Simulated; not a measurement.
## Structure search for ZnCd₂Te₃

Level of theory: DFT PBE, scalar-relativistic, plane waves, PAW. Settings: cutoff 420 eV, Γ-centred meshes spaced at most about 0.3 Å⁻¹, and about 0.25 Å⁻¹ or finer for metals (2π included), Gaussian smearing. No spin polarisation.

Formation energies are uncorrected and refer to the elements' standard structures at the same level.

Temperature and zero-point effects are left out. Larger cells and other orderings weren't all tried, so the list isn't exhaustive. These runs have no spin–orbit coupling, which can matter for Te. Kohn–Sham gaps at this level usually fall short of measured ones. The missing spin–orbit coupling can work the other way here. The reference form of Te is held partly by dispersion forces, which this level lacks.

Invented guesses were relaxed alike, and ends that match in structure were merged. ΔE counts from the first row. Coordination counts Te atoms around Cd and Zn (those within 1.25 times the shortest such distance or 1.15 times the sum of covalent radii, 1.27 where that leaves under three). The ends were matched against large subsets of the Crystallography Open Database and the Materials Project, so a missing match doesn't prove that a structure is unreported.

```
#                            reached from  type and space group  atoms  Å³/atom  coordination  ΔE (meV/atom)  gap on mesh (eV)  in databases
1     a cell proposed by chemical analogy            Cc (No. 9)     12     33.8    Zn 4, Cd 4              0              0.70      no match
2     a cell proposed by chemical analogy         Imm2 (No. 44)      6     33.8    Zn 4, Cd 4              1              0.67      no match
3  Zn and Cd ordered on zinc blende sites       I-4m2 (No. 119)      6     33.9    Zn 4, Cd 4              5              0.66      no match
4  Zn and Cd ordered on zinc blende sites        P3m1 (No. 156)      6     34.0    Zn 4, Cd 4             11              0.58      no match
5     Zn and Cd ordered on wurtzite sites      P6_3mc (No. 186)     12     34.0    Zn 4, Cd 4             16              0.60      no match
6    Zn and Cd ordered on rock salt sites       P-3m1 (No. 164)      6     27.1    Zn 6, Cd 6            222              0.00      no match
7    Zn and Cd ordered on rock salt sites      I4/mmm (No. 139)      6     27.3    Zn 6, Cd 6            234              0.00      no match
```

The first two are tied within the noise. The first: Space group Cc (No. 9), monoclinic, a = 7.918 Å, b = 13.743 Å, c = 7.903 Å, β = 109.3°. Zn is surrounded by 4 Te at 2.68–2.70 Å; around Cd on its first site lie 4 Te at 2.86–2.87 Å; around Cd on its second site lie 4 Te at 2.85–2.87 Å; Te on its first site has 1 Zn at 2.68 Å and 3 Cd at 2.86 Å; around Te on its second site lie 2 Zn at 2.69–2.70 Å and 2 Cd at 2.87 Å; 1 more site not described. Its energy over the elements is −0.460 eV/atom. A negative formation energy is needed for stability but isn't enough: competing phases decide. An observed structure of this formula, if there is one, may be missing.

```cif
data_structure
_symmetry_space_group_name_H-M 'Cc'
_symmetry_Int_Tables_number 9
_cell_length_a 7.9178
_cell_length_b 13.7426
_cell_length_c 7.9034
_cell_angle_alpha 90.000
_cell_angle_beta 109.294
_cell_angle_gamma 90.000
_cell_volume 811.68
loop_
_atom_site_label
_atom_site_type_symbol
_atom_site_symmetry_multiplicity
_atom_site_Wyckoff_symbol
_atom_site_fract_x
_atom_site_fract_y
_atom_site_fract_z
_atom_site_occupancy
Zn1 Zn 4 a 0.99948 0.08003 0.99927 1
Cd1 Cd 4 a 0.99925 0.41576 0.00003 1
Cd2 Cd 4 a 0.50062 0.25382 0.99974 1
Te1 Te 4 a 0.64058 0.08427 0.88265 1
Te2 Te 4 a 0.61560 0.42492 0.86138 1
Te3 Te 4 a 0.11947 0.24037 0.88193 1
```

The second: Space group Imm2 (No. 44), orthorhombic, a = 4.564 Å, b = 13.725 Å, c = 6.481 Å. Zn has 4 Te at 2.68–2.71 Å; Cd has 4 Te at 2.85–2.86 Å; Te on a site of symmetry mm2 has 2 Zn at 2.71 Å and 2 Cd at 2.86 Å; Te on a site of symmetry m has 1 Zn at 2.68 Å and 3 Cd at 2.85–2.86 Å. Counting Te atoms around Cd and Zn, the first and the second both have Zn 4, Cd 4. Cells relaxed within their symmetry can be saddle points.

```cif
data_structure
_symmetry_space_group_name_H-M 'Imm2'
_symmetry_Int_Tables_number 44
_cell_length_a 4.5643
_cell_length_b 13.7250
_cell_length_c 6.4814
_cell_angle_alpha 90.000
_cell_angle_beta 90.000
_cell_angle_gamma 90.000
_cell_volume 406.02
loop_
_atom_site_label
_atom_site_type_symbol
_atom_site_symmetry_multiplicity
_atom_site_Wyckoff_symbol
_atom_site_fract_x
_atom_site_fract_y
_atom_site_fract_z
_atom_site_occupancy
Zn1 Zn 2 a 0.00000 0.00000 0.00034 1
Cd1 Cd 4 d 0.00000 0.33614 0.00087 1
Te1 Te 2 b 0.50000 0.00000 0.77373 1
Te2 Te 4 d 0.00000 0.15974 0.23709 1
```
